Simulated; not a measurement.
# GaBiO2: from a guess to a relaxed structure

These are results of an electronic-structure code, DFT PBE, scalar-relativistic, plane waves, PAW, not measurements. Cutoff 420 eV, Gaussian smearing, Γ-centred meshes. Cell and atoms relax first on a coarse mesh, the cell is then made exact in the group found at 0.06 to 0.08 Å, and last on a converged mesh; the steps can't lower the symmetry of their start. No spin polarisation.

The guess for GaBiO2 was made by a generator: random cell by space group and Wyckoff sites (F222, No. 22). Its size is a rough estimate.

```cif
data_structure
_symmetry_space_group_name_H-M 'F222'
_symmetry_Int_Tables_number 22
_cell_length_a 4.9751
_cell_length_b 6.6650
_cell_length_c 9.0778
_cell_angle_alpha 90.000
_cell_angle_beta 90.000
_cell_angle_gamma 90.000
_cell_volume 301.01
loop_
_atom_site_label
_atom_site_type_symbol
_atom_site_symmetry_multiplicity
_atom_site_Wyckoff_symbol
_atom_site_fract_x
_atom_site_fract_y
_atom_site_fract_z
_atom_site_occupancy
Ga1 Ga 4 b 0.50000 0.00000 0.00000 1
Bi1 Bi 4 c 0.75000 0.75000 0.25000 1
O1 O 8 h 0.75000 0.25000 0.03455 1
```

The zero of energy is the elements' standard structures at the same level (O₂ as a molecule); no fitted shifts are applied.

Task: Which structure results?

Result: The symmetry stays F222 (No. 22). The volume per atom shrinks by 19.5 %, from 18.8 to 15.1 Å³. The shortest distance goes from 2.10 Å (Ga–O) to 1.93 Å (Ga–O). Conventional cell: a = 3.420 Å, b = 5.354 Å, c = 13.233 Å. Ga has 4 O at 1.93 Å; Bi is surrounded by 4 O at 2.79 Å and 4 Bi at 3.18 Å; around O lie 2 Ga at 1.93 Å, 2 Bi at 2.79 Å and 2 O at 2.79 Å.

```xyz
4
Lattice="0.0000 2.6771 6.6164 1.7101 0.0000 6.6164 1.7101 2.6771 0.0000" Properties=species:S:1:pos:R:3 pbc="T T T"
Ga    1.7101    2.6771    6.6164
Bi    0.8551    1.3386    3.3082
O     2.5652    4.0157    7.7192
O     2.5652    4.0157   12.1299
```

Task: Give its energy and gap.

Result: The formation energy is −1.07 eV/atom and the gap on the 12×12×12 mesh of the 4-atom cell is 0 eV (a metal).

The last run used Gaussian smearing of 0.10 eV. These runs have no spin–orbit coupling, which can matter for Bi. A structure relaxed within its symmetry needn't be a true minimum. Another cell of the same search, in R-3m, lies 173 meV/atom lower, so this cell isn't the stable form at this level.

Run times: 4 of the runs behind this (inputs of 4 atoms; 1 unconverged or failed) lasted 54 s to 6.7 min of wall time each, on one thread of AMD EPYC 7R43 (Zen 3). Launch command: `dft run input.yaml --threads 1 --pin off --max-ram 2560MiB --backend cpu --events-out ev --progress --plain --runs-dir out`. The hosts were shared, so the times are rough. The program was a development build.
